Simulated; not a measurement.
CdF₂, settings compared

Launch command:

```bash
dft run input.yaml --threads 1 --pin off --max-ram 2560MiB --backend cpu --events-out ev --progress --plain --runs-dir out
```

The input file (plane waves):

```yaml
crystal:
  lattice:
    - [5.04405, 0.0, 0.0]
    - [0.0, 5.04405, 0.0]
    - [0.0, 0.0, 3.359769]
  atoms:
    - { symbol: Cd, position: [0.0, 0.0, 0.0] }
    - { symbol: Cd, position: [0.5, 0.5, 0.5] }
    - { symbol: F, position: [0.3024, 0.3024, 0.0] }
    - { symbol: F, position: [0.1976, 0.8024, 0.5] }
    - { symbol: F, position: [0.6976, 0.6976, 0.0] }
    - { symbol: F, position: [0.8024, 0.1976, 0.5] }
  symmetry: { tolerance: 0.0003 }
kpoints:
  mp_grid: { grid: [4, 4, 5], shift: [0, 0, 0] }
magnetization:
  spin_polarized: false
scf:
  occupations: { method: gaussian, width: 0.0831 }
hamiltonian:
  pseudopotentials: { kind: paw }
  xc: pbe
basis:
  ecutwfc: 420
output:
  forces: true
  stress: true
  eigenvalues: true
  write_density: true
  write_potential: true
  elf: true
  volumetric_format: npy
relax:
  max_steps: 40
  cell: {}
```

Origin of the cell: a known structure type with other elements, at an estimated volume, so it need not be a known compound.

Output of this run (shortened):

```
SCF iter   1: F=—  HF=-19743.952199 eV  Δρ=1.28e-3  dr2=6.59e-4  defer=5
SCF iter   2: F=—  HF=-19743.953868 eV  Δρ=4.71e-4  dr2=7.96e-5  defer=14
SCF iter   3: F=—  HF=-19743.953983 eV  Δρ=2.28e-4  dr2=1.89e-5  defer=14
SCF iter   4: F=—  HF=-19743.954067 eV  Δρ=5.65e-5  dr2=3.34e-6  defer=14
SCF iter   5: F=—  HF=-19743.954073 eV  Δρ=2.16e-5  dr2=4.12e-7  defer=14
SCF iter   6: F=-19743.954074 eV  HF=-19743.954074 eV  Δρ=5.57e-6  dr2=1.79e-8
relax step   1: F+E_penalty+E_count = -19743.954074 eV  Δ(F+E_penalty+E_count) = +0.000e0 eV  max|allowed force component| = 7.100e-3 eV/Å  Δτ_max = 0.0000 Å  P = +12.297 GPa  Ω = 85.481 Å³ […]
relax step   2: F+E_penalty+E_count = -19744.266655 eV  Δ(F+E_penalty+E_count) = -3.126e-1 eV  max|allowed force component| = 2.857e-2 eV/Å  Δτ_max = 0.0207 Å  P = +0.853 GPa  Ω = 93.863 Å³ […]
relax step   3: F+E_penalty+E_count = -19744.266846 eV  Δ(F+E_penalty+E_count) = -1.913e-4 eV  max|allowed force component| = 1.786e-2 eV/Å  Δτ_max = 0.0041 Å  P = +0.095 GPa  Ω = 94.569 Å³ […]
relax step   4: F+E_penalty+E_count = -19744.266796 eV  Δ(F+E_penalty+E_count) = +5.003e-5 eV  max|allowed force component| = 5.315e-4 eV/Å  Δτ_max = 0.0037 Å  P = +0.030 GPa  Ω = 94.671 Å³ […]
relax step   5: F+E_penalty+E_count = -19744.266671 eV  Δ(F+E_penalty+E_count) = +1.245e-4 eV  max|allowed force component| = 4.348e-4 eV/Å  Δτ_max = 0.0002 Å  P = +0.005 GPa  Ω = 94.719 Å³ […]
relax step   6: F+E_penalty+E_count = -19744.330656 eV  Δ(F+E_penalty+E_count) = -6.398e-2 eV  max|allowed force component| = 1.326e-3 eV/Å  Δτ_max = 0.0000 Å  P = +1.179 GPa  Ω = 94.719 Å³  stress off target by 1.44e0 GPa […]
relax step   7: F+E_penalty+E_count = -19744.331772 eV  Δ(F+E_penalty+E_count) = -1.116e-3 eV  max|allowed force component| = 2.689e-5 eV/Å  Δτ_max = 0.0021 Å  P = +0.290 GPa  Ω = 95.733 Å³ […]
relax step   8: F+E_penalty+E_count = -19744.330832 eV  Δ(F+E_penalty+E_count) = +9.405e-4 eV  max|allowed force component| = 7.017e-4 eV/Å  Δτ_max = 0.0007 Å  P = +0.005 GPa  Ω = 96.066 Å³ […]
relax step   9: F+E_penalty+E_count = -19744.335790 eV  Δ(F+E_penalty+E_count) = -4.958e-3 eV  max|allowed force component| = 6.345e-4 eV/Å  Δτ_max = 0.0000 Å  P = +0.027 GPa  Ω = 96.066 Å³  stress off target by 2.96e-2 GPa […]
SCF 9 converged in 6 iterations: F = -19744.335790 eV  dr2 = 5.74e-11
basis re-selected at this cell: Δ(F+E_penalty+E_count) = -4.958e-3 eV, ΔP = +0.022 GPa vs the last step (what re-selecting the basis moved, of the pressure what is left beyond the Pulay corre […]
SCF converged after 6 iterations
Free energy (F): -19744.335790 eV
Harris-Foulkes:  -19744.335790 eV  (|F-HF|=3.64e-11)
Internal energy: -19744.335790 eV  (E = F + TS)
E sigma→0 (E₀):  -19744.335790 eV
Fermi energy:    5.199324 eV
--- Per-component energies (eV) ---
  E_band       = -1148.933663
  E_kinetic    = 1833.079722
  E_local      = -9765.814359  (includes V_loc(G=0)·N_el)
  E_nonlocal   = 367.845515
  E_hartree    = 4309.191381
  E_xc         = -669.123306
  E_vxc        = -847.440077  (∫ρ·V_xc dr)
  E_paw        = -8975.106645  (= ΣΔE_a)
  E_vpaw       = -1354.995605  (= ΣTr[D̂ρ^β])
  E_aug_tail   = 0.008294  (compensation charges beyond the density's cutoff)
  E_ewald      = -6844.416392
  E_smearing   = -0.000000  (= −TS)
  Σ components = -19744.335790   (vs F -19744.335790, Δ=0.00e0)
--- Forces (eV/Å), atoms counted from 1 ---
  atom   1  Cd    -0.000000     0.000000    -0.000000
  atom   2  Cd    -0.000000     0.000000     0.000000
  atom   3  F      0.000634     0.000634     0.000000
  atom   4  F     -0.000634     0.000634    -0.000000
  atom   5  F     -0.000634    -0.000634    -0.000000
  atom   6  F      0.000634    -0.000634     0.000000
  max |Σ_I F_I| component: 3.25e-19 eV/Å
--- Stress (GPa, compression-positive) ---
        0.025858       0.000000       0.000000
        0.000000       0.025858       0.000000
        0.000000       0.000000       0.029585
  P = ⅓ Tr σ = 0.0271 GPa (0.271 kbar)
--- Relaxed structure (7 steps of the walk, 7 accepted, 2 SCFs on fresh bases) ---
  F+E_penalty+E_count = -19744.335790 eV   max|allowed force component| = 6.345e-4 eV/Å   (the final SCF, on the basis selected at the relaxed cell)
  cell:  # Å, volume = 96.0660 Å³
    - [5.200720, 0.0, 0.0]
    - [0.0, 5.200720, 0.0]
    - [0.0, 0.0, 3.551752]
  atoms:
    - { symbol: Cd, position: [-2.507e-19, -1.468e-19, 0.0] }
    - { symbol: Cd, position: [0.500000, 0.500000, 0.5] }
    - { symbol: F, position: [0.306764, 0.306764, 0.0] }
    - { symbol: F, position: [0.193236, 0.806764, 0.5] }
    - { symbol: F, position: [0.693236, 0.693236, 0.0] }
    - { symbol: F, position: [0.806764, 0.193236, 0.5] }
```

The same input was run again with these changes:

1. `scf.mixing.algorithm` default → msr1; `scf.mixing.beta` default → 0.2; `scf.mixing.ndim` default → 2; `scf.lower_state_search` default → standard
2. `scf.occupations.method` gaussian → fermi_dirac; `scf.occupations.width` 0.0831 → 0.1; `scf.algorithm` default → direct_min
3. `basis.ecutwfc` 420 → "550 eV"; `kpoints.mp_grid.grid` [4, 4, 5] → [5, 5, 6]; `scf.convergence.dr2_threshold` default → 1.0e-09
4. `magnetization` { spin_polarized: false } → default; `crystal.atoms[0].spin` default → 2.0; `scf.max_iter` default → 100; typed moments: Cd1 2

```tsv
run	end	SCF iterations	volume (Å³/atom)	max force component (eV/Å)	gap on mesh (eV)	moment (μB)	ΔE(σ→0) (meV/atom)
base	converged	53	16.01	0.001	2.92	–	0
1	converged	74	16.01	0.001	2.92	–	0.00
2	converged	43	16.01	0.001	2.92	–	0.00
3	converged	43	16.01	0.001	2.92	–	-4.39
4	input refused	0	–	–	–	–	–
```

Energies are compared only where functional, datasets, charge and starting cell are the same.

Caveats of the base run: the relaxation held the start's symmetry, so the end may be a saddle point.

Run 1: the end state was compared with a single point and may differ.

Time of the base run: 50 s on 1 thread of AMD EPYC 7R43 64-Core Processor (Zen 3), with other jobs on the host, peak memory 0.44 GiB, from the program's own first density.
